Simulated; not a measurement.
Relaxed sheet of PbSO (a trial structure of the 1T type), cell area A = 11.301 Å²:

```
CELL_PARAMETERS angstrom
3.61230 0.00000 0.00000
-1.80615 3.12834 0.00000
0.00000 0.00000 32.00000
ATOMIC_POSITIONS crystal
Pb 0.00000 0.00000 0.50647
O 0.33333 0.66667 0.53721
S 0.66667 0.33333 0.45632
```

Level of theory: DFT PBE+D3(BJ), scalar-relativistic, plane waves, PAW. Settings: cutoff 420 eV, Γ-centred mesh 12×12×1 on the computed 3-atom cell, Gaussian smearing of 0.01 eV; no spin polarisation. No periodic images along c.

Under biaxial strain, atoms relaxed, stress positive in compression; ΔE is the free energy at this smearing, of which the stress is the derivative:

```
strain (%)  σxx (N/m)  σyy (N/m)  ΔE (meV/cell) thickness (Å)
        -2      1.875      1.875          25.24          2.656
        +2     -1.493     -1.493          22.09          2.518
```

Problem. Which in-plane elastic constants follow from the stresses?

Solution. With εxx = εyy = ε the tension along x is (C11 + C12)ε. The central difference gives C11 + C12 = (1.875 − (-1.493))/0.04 = 84.2 N/m and C22 + C12 = 84.2 N/m. The layer modulus for a change of area, (C11 + C22 + 2C12)/4, is 42.1 N/m.

Problem. Do the energies agree?

Solution. The second difference [ΔE(−ε) + ΔE(+ε)]/(A·ε²) = (25.24 + 22.09) meV/(11.301 Å² × 0.0004) × 16.02 N/m per eV/Å² = 167.7 N/m should equal C11 + C22 + 2C12 = 168.4 N/m; they differ by 0.4 %, so the two routes agree. The stress in compression and in tension differ in size because of the third-order constants.

Problem. The unstrained thickness between the outer atoms is 2.589 Å. How does it respond?

Solution. d ln t/dε = (2.518 − 2.656)/(2.589 × 0.04) = -1.33: the sheet thins as it is stretched, as its bonds turn towards the plane.

Wall time of the runs with 3 atoms in the input, where recorded: PBE+D3(BJ) cell relaxation, 64 s; PBE+D3(BJ) relaxation (5 runs), 66 to 84 s each. They ran on one thread (processor not recorded). The times give a sense of scale, and aren't a controlled comparison. The program was a development build.
